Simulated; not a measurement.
A plane-wave DFT run (scalar-relativistic PAW potentials unless the input names others): input and command.

```yaml
crystal:
  lattice:
    - [3.3008934944, 0.0, 0.0]
    - [-1.6504467472, 2.8586576213, 0.0]
    - [0.0, 0.0, 5.1691492103]
  atoms:
    - { symbol: Hf, position: [0.0, 0.0, 0.0] }
    - { symbol: C, position: [0.6666666667, 0.3333333333, 0.25] }
    - { symbol: Hf, position: [0.3333333333, 0.6666666667, 0.5] }
    - { symbol: C, position: [0.6666666667, 0.3333333333, 0.75] }
basis:
  ecutwfc: 420
kpoints:
  mp_grid: { grid: [12, 12, 9] }
hamiltonian:
  xc: pbesol
scf:
  occupations: { method: fermi_dirac, width: 0.3 }
  n_extra_bands: 0
  max_iter: 50
output:
  forces: true
  eigenvalues: true
  stress: true
```

```bash
dft run input.yaml --threads 1 --pin off --max-ram 2560MiB --backend cpu --events-out ev --progress --plain --runs-dir out
```

Question: What will the program do with this input?

Answer: The program refuses it, because of too few bands (scf.n_extra_bands: not typed → 0). Also changed, but not at fault: scf.occupations: {"method": "gaussian", "width": 0.1} → {"method": "fermi_dirac", "width": 0.3}. With the sound run's settings it is accepted.

Abridged log:
```
Error: inconsistent input (scf.n_extra_bands, scf.occupations.method): n_bands = 30 leaves no empty band above the 30 bands per channel that the deck's 60 electrons occupy, and the occupations search for the Fermi level (a smearing at a finite width, or tetrahedra): a level found among occupied bands alone can fill a metal as an insulator; raise scf.n_extra_bands until at least 31 bands are solved (omitted, it auto-derives to 38) (see scf.n_extra_bands in the input reference)
```